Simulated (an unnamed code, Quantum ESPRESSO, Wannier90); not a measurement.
# straight chain of alternating Si and C, spacing 1.68 Å: Wannier functions and conductance, part 2 of 4

How many channels does the wire offer, and does a small Wannier basis get them right? The wire: straight chain of alternating Si and C, spacing 1.68 Å.

Quantum ESPRESSO 7.5 and Wannier90 3.1.0; plane-wave DFT, PBE, GBRV ultrasoft pseudopotentials; cross-check by the unnamed code with PAW datasets.

So far. Step 2 (Self-consistent run): The run needed 11 iterations to bring the estimated error under 1e-07 Ry.

## (4) Neighbour list from wannier90 -pp

Level of this step: maximally localised Wannier functions and ballistic conductance; plane-wave DFT, PBE, GBRV ultrasoft pseudopotentials (Wannier90).

The .win file sets projections and windows: states in the frozen window are kept exactly, the outer window gives room to disentangle.

Contents of wan.win:

```
num_wann = 8
num_bands = 18
num_iter = 200
num_print_cycles = 20
conv_tol = 1e-8
conv_window = 5
guiding_centres = true
dis_num_iter = 1500
dis_conv_tol = 1e-8
dis_win_min = -14.5833
dis_win_max = 5.4167
dis_froz_max = -2.0833
search_shells = 120
fermi_energy = -3.5833

transport = true
transport_mode = bulk
one_dim_axis = z
dist_cutoff = 16.71
dist_cutoff_mode = one_dim
tran_win_min = -4.0
tran_win_max = 2.0
tran_energy_step = 0.02

bands_plot = true
bands_num_points = 96
begin kpoint_path
G 0.0 0.0 0.0 Z 0.0 0.0 0.5
end kpoint_path

begin projections
Si:s;p
C:s;p
end projections

begin unit_cell_cart
ang
  8.0000000000 0.0000000000 0.0000000000
  0.0000000000 8.0000000000 0.0000000000
  0.0000000000 0.0000000000 3.3630000000
end unit_cell_cart

begin atoms_frac
  Si 0.0000000000 0.0000000000 0.0000000000
  C  0.0000000000 0.0000000000 0.5000000000
end atoms_frac

mp_grid = 1 1 10
begin kpoints
  0.0 0.0 0.0000000000
  0.0 0.0 0.1000000000
  0.0 0.0 0.2000000000
  0.0 0.0 0.3000000000
  0.0 0.0 0.4000000000
  0.0 0.0 0.5000000000
  0.0 0.0 0.6000000000
  0.0 0.0 0.7000000000
  0.0 0.0 0.8000000000
  0.0 0.0 0.9000000000
end kpoints
```

Command:

```console
OMP_NUM_THREADS=1 wannier90.x -pp wan > wan.pp.log
```

Log:

```text
+---------------------------------------------------+
             |                                                   |
             |                   WANNIER90                       |
             |                                                   |
             +---------------------------------------------------+
             |                                                   |
             |        Welcome to the Maximally-Localized         |
             |        Generalized Wannier Functions code         |
             |                             |
             |                                                   |
             |                                                   |
             |  Wannier90 Developer Group:                       |
             |    Giovanni Pizzi    (EPFL)                       |
             |    Valerio Vitale    (Cambridge)                  |
             |    David Vanderbilt  (Rutgers University)         |
             |    Nicola Marzari    (EPFL)                       |
             |    Ivo Souza         (Universidad del Pais Vasco) |
             |    Arash A. Mostofi  (Imperial College London)    |
             |    Jonathan R. Yates (University of Oxford)       |
             |                                                   |
             |  For the full list of Wannier90 3.x authors,      |
             |  please check the code documentation and the      |
             |  README on the GitHub page of the code            |
             |                                                   |
             |                                                   |
             |  Please cite                                      |
             |                                                   |
             |  [ref] "Wannier90 as a community code:            |
             |        new features and applications",            |
             |        G. Pizzi et al., J. Phys. Cond. Matt. 32,  |
             |        165902 (2020).                             |
             |            |
             |                                                   |
             |  in any publications arising from the use of      |
             |  this code. For the method please cite            |
             |                                                   |
             |  [ref] "Maximally Localized Generalised Wannier   |
             |         Functions for Composite Energy Bands"     |
             |         N. Marzari and D. Vanderbilt              |
             |         Phys. Rev. B 56 12847 (1997)              |
             |                                                   |
             |  [ref] "Maximally Localized Wannier Functions     |
             |         for Entangled Energy Bands"               |
             |         I. Souza, N. Marzari and D. Vanderbilt    |
             |         Phys. Rev. B 65 035109 (2001)             |
             |                                                   |
             |                                                   |
             | Copyright (c) 1996-2020                           |
             |        The Wannier90 Developer Group and          |
             |        individual contributors                    |
             |                                                   |
             |      Release: 3.1.0        5th March    2020      |
             |                                                   |
             | This program is free software; you can            |
             | redistribute it and/or modify it under the terms  |
             | of the GNU General Public License as published by |
             | the Free Software Foundation; either version 2 of |
             | the License, or (at your option) any later version|
             |                                                   |
             | This program is distributed in the hope that it   |
             | will be useful, but WITHOUT ANY WARRANTY; without |
             | even the implied warranty of MERCHANTABILITY or   |
             | FITNESS FOR A PARTICULAR PURPOSE. See the GNU     |
             | General Public License for more details.          |
             |                                                   |
             | You should have received a copy of the GNU General|
             | Public License along with this program; if not,   |
             | write to the Free Software Foundation, Inc.,      |
             | 675 Mass Ave, Cambridge, MA 02139, USA.           |
             |                                                   |
             +---------------------------------------------------+
[date or host left out]
             +---------------------------------------------------+

 ******************************************************************************
 * -> Using CODATA 2006 constant values                                       *
 *    (                      *
 * -> Using Bohr value from CODATA                                            *
 ******************************************************************************

 Running in serial (with parallel executable)

                                    ------
                                    SYSTEM
                                    ------

                              Lattice Vectors (Ang)
                    a_1     8.000000   0.000000   0.000000
                    a_2     0.000000   8.000000   0.000000
                    a_3     0.000000   0.000000   3.363000

                   Unit Cell Volume:     215.23200  (Ang^3)

                        Reciprocal-Space Vectors (Ang^-1)
                    b_1     0.785398   0.000000   0.000000
                    b_2     0.000000   0.785398   0.000000
                    b_3     0.000000   0.000000   1.868327

 *----------------------------------------------------------------------------*
 |   Site       Fractional Coordinate          Cartesian Coordinate (Ang)     |
 +----------------------------------------------------------------------------+
 | Si   1   0.00000   0.00000   0.00000   |    0.00000   0.00000   0.00000    |
 | C    1   0.00000   0.00000   0.50000   |    0.00000   0.00000   1.68150    |
 *----------------------------------------------------------------------------*
                                ------------
                                K-POINT GRID
                                ------------

             Grid size =  1 x  1 x 10      Total points =   10

 *---------------------------------- MAIN ------------------------------------*
 |  Number of Wannier Functions               :                 8             |
[...]
|  Write on-site energies <0n|H|0n> to file  :                 F             |
 |  Use guiding centre to control phases      :                 T             |
 |  Use phases for initial projections        :                 F             |
 |  Iterations before starting guiding centres:                 0             |
 |  Iterations between using guiding centres  :                 1             |
 *----------------------------------------------------------------------------*
 *------------------------------- DISENTANGLE --------------------------------*
 |  Using band disentanglement                :                 T             |
 |  Total number of iterations                :              1500             |
 |  Mixing ratio                              :             0.500             |
 |  Convergence tolerence                     :         1.000E-08             |
 |  Convergence window                        :                 3             |
 *----------------------------------------------------------------------------*
 *-------------------------------- PLOTTING ----------------------------------*
 |  Plotting interpolated bandstructure       :                 T             |
 |   Number of K-path sections                :                 1             |
 |   Divisions along first K-path section     :                96             |
 |   Output format                            :           gnuplot             |
 |   Output mode                              :               s-k             |
 *----------------------------------------------------------------------------*
 |   K-space path sections:                                                   |
 |    From: G       0.000  0.000  0.000     To: Z       0.000  0.000  0.500   |
 *----------------------------------------------------------------------------*
 *------------------------------- TRANSPORT ----------------------------------*
 |  Transport mode                            :              bulk             |
 |   Hamiltonian from external files          :                 F             |
 |   System extended in                       :                 z             |
 |   Centre of the unit cell to which WF are translated (fract. coords):      |
 |                                       0.000000,    0.000000,    0.000000   |
 |  Fermi energy (eV)                         :            -3.583             |
 *----------------------------------------------------------------------------*

 *---------------------------------- K-MESH ----------------------------------*
 +----------------------------------------------------------------------------+
 |                    Distance to Nearest-Neighbour Shells                    |
 |                    ------------------------------------                    |
 |          Shell             Distance (Ang^-1)          Multiplicity         |
 |          -----             -----------------          ------------         |
 |             1                   0.186833                      2            |
 |             2                   0.373665                      2            |
 |             3                   0.560498                      2            |
 |             4                   0.747331                      2            |
 |             5                   0.785398                      4            |
 |             6                   0.807315                      8            |
 |             7                   0.869756                      8            |
 |             8                   0.934164                      2            |
 |             9                   0.964888                      8            |
 |            10                   1.084137                      8            |
 |            11                   1.110721                      4            |
 |            12                   1.120996                      2            |
 |            13                   1.126325                      8            |
 |            14                   1.171890                      8            |
 |            15                   1.220456                      8            |
 |            16                   1.244130                      8            |
[...]
|           113                   3.007042                      8            |
 |           114                   3.014574                      8            |
 |           115                   3.026299                      8            |
 |           116                   3.045601                     16            |
 |           117                   3.051077                      8            |
 |           118                   3.090778                      8            |
 |           119                   3.107917                     16            |
 |           120                   3.119210                     16            |
 +----------------------------------------------------------------------------+
 | The b-vectors are chosen automatically                                     |
 | The following shells are used:   1,  5                                     |
 +----------------------------------------------------------------------------+
 |                        Shell   # Nearest-Neighbours                        |
 |                        -----   --------------------                        |
 |                          1               2                                 |
 |                          5               4                                 |
 +----------------------------------------------------------------------------+
 | Completeness relation is fully satisfied [Eq. (B1), PRB 56, 12847 (1997)]  |
 +----------------------------------------------------------------------------+
 |                  b_k Vectors (Ang^-1) and Weights (Ang^2)                  |
 |                  ----------------------------------------                  |
 |            No.         b_k(x)      b_k(y)      b_k(z)        w_b           |
 |            ---        --------------------------------     --------        |
 |             1         0.000000    0.000000    0.186833    14.323990        |
 |             2         0.000000    0.000000   -0.186833    14.323990        |
 |             3         0.785398    0.000000    0.000000     0.810569        |
 |             4         0.000000    0.785398    0.000000     0.810569        |
 |             5         0.000000   -0.785398    0.000000     0.810569        |
 |             6        -0.785398    0.000000    0.000000     0.810569        |
 +----------------------------------------------------------------------------+
 |                           b_k Directions (Ang^-1)                          |
 |                           -----------------------                          |
 |            No.           x           y           z                         |
 |            ---        --------------------------------                     |
 |             1         0.000000    0.000000    0.186833                     |
 |             2         0.785398    0.000000    0.000000                     |
 |             3         0.000000    0.785398    0.000000                     |
 +----------------------------------------------------------------------------+

 *============================================================================*

 Starting a new Wannier90 calculation ...

 Exiting... wan.nnkp written.
```

## (5) Overlaps and projections

pw2wannier90.x computes the overlaps between neighbouring k-points and the projections.

Contents of wan.p2w.in:

```
&inputpp
  prefix = 'nscf'
  outdir = './out'
  seedname = 'wan'
  write_mmn = .true.
  write_amn = .true.
  write_unk = .false.
/
```

Command:

```console
OMP_NUM_THREADS=1 mpirun -n 2 pw2wannier90.x -in wan.p2w.in > wan.p2w.out
```

Log:

```text
[banner, memory and clock lines left out]
Program PW2WANNIER v.7.5 starts

          URL

     Reading nscf_save data

     ./out/nscf.save/

     IMPORTANT: XC functional enforced from input :
     Exchange-correlation= PBE
                           (   1   4   3   4   0   0   0)
     Any further DFT definition will be discarded
     Please, verify this is what you really want

     negative rho (up, down):  1.033E-04 0.000E+00
     Reading collected, re-writing distributed wavefunctions

      Spin CASE ( default = unpolarized )

  Wannier mode is: standalone

  -----------------
  *** Reading nnkp
  -----------------

  Checking info from wannier.nnkp file

  - Real lattice is ok
  - Reciprocal lattice is ok
  - K-points are ok
  - Number of wannier functions is ok (  8)
  - All guiding functions are given

  Projections:
    0.000000    0.000000    0.000000  0  1  1    1.000000
    0.000000    0.000000    0.000000  1  1  1    1.000000
    0.000000    0.000000    0.000000  1  2  1    1.000000
    0.000000    0.000000    0.000000  1  3  1    1.000000
    0.000000    0.000000    0.210187  0  1  1    1.000000
    0.000000    0.000000    0.210187  1  1  1    1.000000
    0.000000    0.000000    0.210187  1  2  1    1.000000
    0.000000    0.000000    0.210187  1  3  1    1.000000

  Reading data about k-point neighbours

  All neighbours are found

  Opening pp-files

  *** Compute  A projections

  Number of local k points =       10
       1       2       3       4       5       6       7       8       9      10
  AMN calculated

  ---------------
  *** Compute  M
  ---------------

  Number of local k points =       10
       1       2       3       4       5       6       7       8       9      10
  MMN calculated

  *** Orbital terms are not computed

  *** SHC terms are not computed

  ----------------
  *** Write bands
  ----------------

  *** Plot info is not printed

  *** Parity info is not printed

  ------------
  *** Stop pp
  ------------

     Internal routines:
```

[end of part 2 of 4]

[Logs are printed without paths, hosts, clocks, repeated set-up lines and the standing remarks that a program may print on its own settings, such as how far it seeks lower states.]

[Hosts, paths, dates, database ids (printed as entryN), source tags and the programs' standing remarks are cut or masked in the printed files.]

[Maps of the electrostatic potential energy from the unnamed code leave out the sawtooth potential of an applied field or a dipole correction, so their vacuum need not be flat; planar profiles and work functions include it.]
